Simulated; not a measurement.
A relaxation of cell and atoms of Ba2HfO4 on the sites of Cu2WS4 (No. 111) with the program, at the level PBEsol. The start is a rough guess from atomic radii.

The input:
```yaml
crystal:
  lattice:
    - [4.87465542, 0.0, 0.0]
    - [0.0, 4.87465542, 0.0]
    - [0.0, 0.0, 4.9376098]
  atoms:
    - { symbol: Ba, position: [0.0, 0.5, 0.0] }
    - { symbol: Ba, position: [0.5, 0.0, 0.0] }
    - { symbol: Hf, position: [0.0, 0.0, 0.0] }
    - { symbol: O, position: [0.23815294, 0.76184706, 0.23519038] }
    - { symbol: O, position: [0.76184706, 0.76184706, 0.76480962] }
    - { symbol: O, position: [0.23815294, 0.23815294, 0.76480962] }
    - { symbol: O, position: [0.76184706, 0.23815294, 0.23519038] }
kpoints:
  mp_grid: { grid: [4, 4, 4] }
hamiltonian:
  xc: pbesol
scf:
  occupations: { method: fermi_dirac, width: 0.03 }
relax:
  f_tol: 0.01
  cell: {}
  max_steps: 120
output:
  write_density: true
  write_potential: true
  elf: true
  volumetric_format: npy
```

Command: `dft run input.yaml --threads 4 --pin off --max-ram 4608MiB --backend cpu --events-out ev --progress --plain --runs-dir out`. Wall time 3 min on 4 threads of Arm Neoverse N1, on a shared host, load about 0.6 per core; peak host memory 0.53 GiB.

Output, abridged:
```
Functional definition: PBEsol
Crystal: 7 atoms, lattice volume = 117.329 Å³
Basis set: ecut = 420 eV, 2309 PW (Γ)
Bands: 42, of which v1, the nominal top of the filled ones, is band 35 counted from 1 (34 counted from 0)
Symmetry: 8 space group operations
Space group: P-42m (ITA 111)
k-points: 18 of 64 (time reversal used)
preconditioner: auto → Resta (q_TF=auto, 2.503 Å⁻¹)  ε∞=4.5  [insulator: Δε(μ)=0.175 eV  σ=0.030 eV  ℏωp=27.4 eV]
relax step 1: F+E_penalty+E_count = -29556.24486325 eV  max|allowed force component| = 4.877e0 eV/Å  Δτ_max = 0.0000 Å  P = +61.930 GPa  Ω = 117.329 Å³
relax step 2: F+E_penalty+E_count = -29561.87747486 eV  max|allowed force component| = 1.418e0 eV/Å  Δτ_max = 0.0799 Å  P = +32.718 GPa  Ω = 130.385 Å³
relax step 3: F+E_penalty+E_count = -29565.58746755 eV  max|allowed force component| = 1.517e0 eV/Å  Δτ_max = 0.0858 Å  P = +19.624 GPa  Ω = 142.499 Å³
relax step 4: F+E_penalty+E_count = -29568.63574853 eV  max|allowed force component| = 1.051e0 eV/Å  Δτ_max = 0.1076 Å  P = +12.389 GPa  Ω = 153.898 Å³
relax step 5: F+E_penalty+E_count = -29570.62975760 eV  max|allowed force component| = 1.742e-1 eV/Å  Δτ_max = 0.0977 Å  P = +7.769 GPa  Ω = 163.956 Å³
relax step 6: F+E_penalty+E_count = -29571.56214289 eV  max|allowed force component| = 1.533e-1 eV/Å  Δτ_max = 0.0514 Å  P = +1.549 GPa  Ω = 169.423 Å³
relax step 7: F+E_penalty+E_count = -29571.84072012 eV  max|allowed force component| = 1.011e-1 eV/Å  Δτ_max = 0.0266 Å  P = -0.699 GPa  Ω = 164.385 Å³
[…]
relax step 26: F+E_penalty+E_count = -29575.46561192 eV  max|allowed force component| = 6.075e-3 eV/Å  Δτ_max = 0.0251 Å  P = -0.018 GPa  Ω = 159.659 Å³
relax step 27: F+E_penalty+E_count = -29575.46478190 eV  max|allowed force component| = 5.021e-3 eV/Å  Δτ_max = 0.0025 Å  P = -0.034 GPa  Ω = 159.996 Å³
relax step 28: F+E_penalty+E_count = -29575.46469624 eV  max|allowed force component| = 2.582e-3 eV/Å  Δτ_max = 0.0004 Å  P = +0.002 GPa  Ω = 160.033 Å³
relax step 29: F+E_penalty+E_count = -29575.48064558 eV  max|allowed force component| = 3.354e-3 eV/Å  Δτ_max = 0.0000 Å  P = +0.042 GPa  Ω = 160.033 Å³  (SCF on a basis re-selected at this cell)
relax step 30: F+E_penalty+E_count = -29575.47905330 eV  max|allowed force component| = 1.411e-3 eV/Å  Δτ_max = 0.0081 Å  P = -0.004 GPa  Ω = 160.930 Å³
relax step 31: F+E_penalty+E_count = -29575.48104481 eV  max|allowed force component| = 1.416e-3 eV/Å  Δτ_max = 0.0000 Å  P = +0.002 GPa  Ω = 160.930 Å³  (SCF on a basis re-selected at this cell)
Free energy (F): -29575.481045 eV
Fermi energy:    7.556425 eV
--- Per-component energies (eV) ---
  E_band       = -385.514040
  E_kinetic    = 1462.673409
  E_local      = -13101.682667
  E_nonlocal   = -926.438984
  E_hartree    = 5946.675322
  E_xc         = -925.906636
  E_vxc        = -914.935379
  E_paw        = -17698.054582
  E_vpaw       = 1201.509145
  E_ewald      = -4334.451637
  E_core_change = 1.695109
--- Forces (eV/Å), atoms counted from 1 ---
  atom   1  Ba      0.00000      0.00000      0.00000
  atom   2  Ba      0.00000      0.00000      0.00000
  atom   3  Hf      0.00000      0.00000      0.00000
  atom   4  O       0.00033    -0.00033    -0.00142
  atom   5  O     -0.00033    -0.00033      0.00142
  atom   6  O       0.00033      0.00033      0.00142
  atom   7  O     -0.00033      0.00033    -0.00142
--- Stress (GPa, compression-positive) ---
       -0.001947       0.000000       0.000000
        0.000000      -0.001947       0.000000
        0.000000       0.000000       0.010084
  P = ⅓ Tr σ = 0.0021 GPa (0.021 kbar)
--- Relaxed structure (27 steps of the walk, 27 accepted, 4 SCFs on fresh bases) ---
  F+E_penalty+E_count = -29575.48104481 eV   max|allowed force component| = 1.416e-3 eV/Å
  cell:  # Å, volume = 160.9297 Å³
    - [6.658062, 0.000000, 0.000000]
    - [0.000000, 6.658062, 0.000000]
    - [0.000000, 0.000000, 3.630282]
  atoms:
    - { symbol: Ba, position: [0.000000, 0.500000, 0.000000] }
    - { symbol: Ba, position: [0.500000, 0.000000, 0.000000] }
    - { symbol: Hf, position: [0.000000, 0.000000, 0.000000] }
    - { symbol: O, position: [0.187392, 0.812608, 0.243453] }
    - { symbol: O, position: [0.812608, 0.812608, 0.756547] }
    - { symbol: O, position: [0.187392, 0.187392, 0.756547] }
    - { symbol: O, position: [0.812608, 0.187392, 0.243453] }
```

Planar averages along the third cell vector, from rho_z.tsv and v_z.tsv (valence density with its augmentation; electrostatic potential energy of an electron, of which only differences have a meaning):
```csv
z (Å),ρ (e/Å³),v_es (eV)
0.00,0.896,-0.26
0.15,0.854,-0.13
0.29,0.753,0.00
0.44,0.647,0.25
0.58,0.570,0.94
0.73,0.516,2.04
0.87,0.459,3.49
1.02,0.386,5.09
1.16,0.295,6.68
1.31,0.204,8.10
1.45,0.134,9.37
1.60,0.094,10.25
1.74,0.075,10.54
1.89,0.075,10.54
2.03,0.094,10.25
2.18,0.134,9.37
2.32,0.204,8.10
2.47,0.295,6.68
2.61,0.386,5.09
2.76,0.459,3.49
2.90,0.516,2.04
3.05,0.570,0.94
3.19,0.647,0.25
3.34,0.753,0.00
3.49,0.854,-0.13
```

The walk took 27 steps and changed the volume by +37.2 %. The last SCF, on a fresh basis, lies 2748 meV an atom below the first. At the end: it is tetragonal, P-42m (No. 111); a = 6.658 Å, c = 3.630 Å in the conventional setting, 22.99 Å³ an atom. Ba has 4 O at 2.58 Å; Hf has 4 O at 1.97 Å; O has 1 Hf at 1.97 Å and 2 Ba at 2.58 Å.

Spin-unpolarised throughout. Whether this structure exists isn't addressed.
